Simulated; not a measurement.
An ordered 4-atom cell of Cd2TeSe on the zincblende lattice (P-4m2) was put through the program (plane waves). The starting cell comes from a relaxation with PBE.

Structure:
```xyz
4
Lattice="4.5400 0.0000 0.0000 0.0000 4.5400 0.0000 0.0000 0.0000 6.3854" Properties=species:S:1:pos:R:3 pbc="T T T"
Se    0.0000    0.0000    0.0000
Cd    0.0000    2.2700    4.8983
Te    2.2700    2.2700    3.1927
Cd    2.2700    0.0000    1.4871
```

Main lines of the log:
```
Pseudopotential: Se, paw, valence charge 16, recommended cutoff 500 eV
Pseudopotential: Cd, paw, valence charge 20, recommended cutoff 500 eV
Pseudopotential: Te, paw, valence charge 16, recommended cutoff 500 eV
Crystal: 4 atoms, lattice volume = 131.614 Å³
Basis set: ecut = 500 eV, 3355 PW (Γ)
Bands: 44, of which v1, the nominal top of the filled ones, is band 36 counted from 1 (35 counted from 0)
Symmetry: 8 space group operations
Space group: P-4m2 (ITA 115)
k-points: 30 of 144 (time reversal used)
preconditioner: auto → Resta (q_TF=auto, 2.467 Å⁻¹)  ε∞=3.5  [insulator: Δε(μ)=0.850 eV  σ=0.020 eV  ℏωp=19.4 eV]
SCF 1 converged in 8 iterations: F = -29011.898625 eV  dr2 = 4.88e-9
relax step 1: F+E_penalty+E_count = -29011.89862450 eV  max|allowed force component| = 1.793e-2 eV/Å  Δτ_max = 0.0000 Å  P = -1.246 GPa  Ω = 131.614 Å³
SCF 2 converged in 7 iterations: F = -29011.910608 eV  dr2 = 1.53e-7
relax step 2: F+E_penalty+E_count = -29011.91060837 eV  max|allowed force component| = 2.825e-2 eV/Å  Δτ_max = 0.0019 Å  P = +0.744 GPa  Ω = 125.823 Å³
SCF 3 converged in 6 iterations: F = -29011.914733 eV  dr2 = 1.35e-7
relax step 3: F+E_penalty+E_count = -29011.91473341 eV  max|allowed force component| = 5.642e-3 eV/Å  Δτ_max = 0.0035 Å  P = -0.038 GPa  Ω = 127.914 Å³
SCF 4 converged in 6 iterations: F = -29011.914773 eV  dr2 = 5.46e-10
relax step 4: F+E_penalty+E_count = -29011.91477263 eV  max|allowed force component| = 5.638e-4 eV/Å  Δτ_max = 0.0008 Å  P = -0.002 GPa  Ω = 127.815 Å³
SCF 5 converged in 5 iterations: F = -29011.913988 eV  dr2 = 8.74e-12
relax step 5: F+E_penalty+E_count = -29011.91398756 eV  max|allowed force component| = 5.542e-4 eV/Å  Δτ_max = 0.0000 Å  P = -0.008 GPa  Ω = 127.815 Å³  (SCF on a basis re-selected at this cell)
Free energy (F): -29011.913988 eV
Fermi energy:    7.327740 eV
--- Per-component energies (eV) ---
  E_band       = -1779.741231
  E_kinetic    = 1309.265628
  E_local      = -11983.507833
  E_nonlocal   = -836.193180
  E_hartree    = 5850.559590
  E_xc         = -549.692420
  E_vxc        = -708.702967
  E_paw        = -14824.548025
  E_vpaw       = -1308.463296
  E_vtau       = 46.741696
  E_ewald      = -7975.188054
  E_core_change = -2.609456
--- Forces (eV/Å), atoms counted from 1 ---
  atom   1  Se      0.00000      0.00000      0.00000
  atom   2  Cd      0.00000      0.00000      0.00055
  atom   3  Te      0.00000      0.00000      0.00000
  atom   4  Cd      0.00000      0.00000    -0.00055
--- Stress (GPa, compression-positive) ---
       -0.007410       0.000000       0.000000
        0.000000      -0.007410       0.000000
        0.000000       0.000000      -0.008339
  P = ⅓ Tr σ = -0.0077 GPa (-0.077 kbar)
--- Relaxed structure (4 steps of the walk, 4 accepted, 1 SCFs on fresh bases) ---
  F+E_penalty+E_count = -29011.91398756 eV   max|allowed force component| = 5.542e-4 eV/Å
  cell:  # Å, volume = 127.8152 Å³
    - [4.496087, 0.000000, 0.000000]
    - [0.000000, 4.496087, 0.000000]
    - [0.000000, 0.000000, 6.322855]
  atoms:
    - { symbol: Se, position: [0.000000, 0.000000, 0.000000] }
    - { symbol: Cd, position: [0.000000, 0.500000, 0.767827] }
    - { symbol: Te, position: [0.500000, 0.500000, 0.500000] }
    - { symbol: Cd, position: [0.500000, 0.000000, 0.232173] }
```

Question: Which of these blocks stood in the input: relax, gw, phonons, dielectric, magnetization (spin_orbit)?

Answer: relax. The relax steps with a changing cell volume need the relax block with cell.

Question: Which k mesh was typed?

Answer: 6×6×4, Γ-centred. The answer isn't unique; the calculation gave this one.

Question: How were the bands filled?

Answer: With smearing of width σ = 0.02 eV (Fermi-Dirac in this run).

Question: Which functional?

Answer: r2SCAN. The term E_vtau belongs to a meta-GGA, which reads the kinetic-energy density. The lines shown narrow the functional down without fixing it; this is the one that was run.

No spin polarisation. The prototype was imposed, so other structures may be more stable.

Wall times with 4 atoms in the input: PBE band structure, 8.5 s; PBE relaxation, 22 s; r2SCAN relaxation, 34 s. They ran on 2 threads (processor not recorded). Each time covers all that its run computed. The program was a development build.
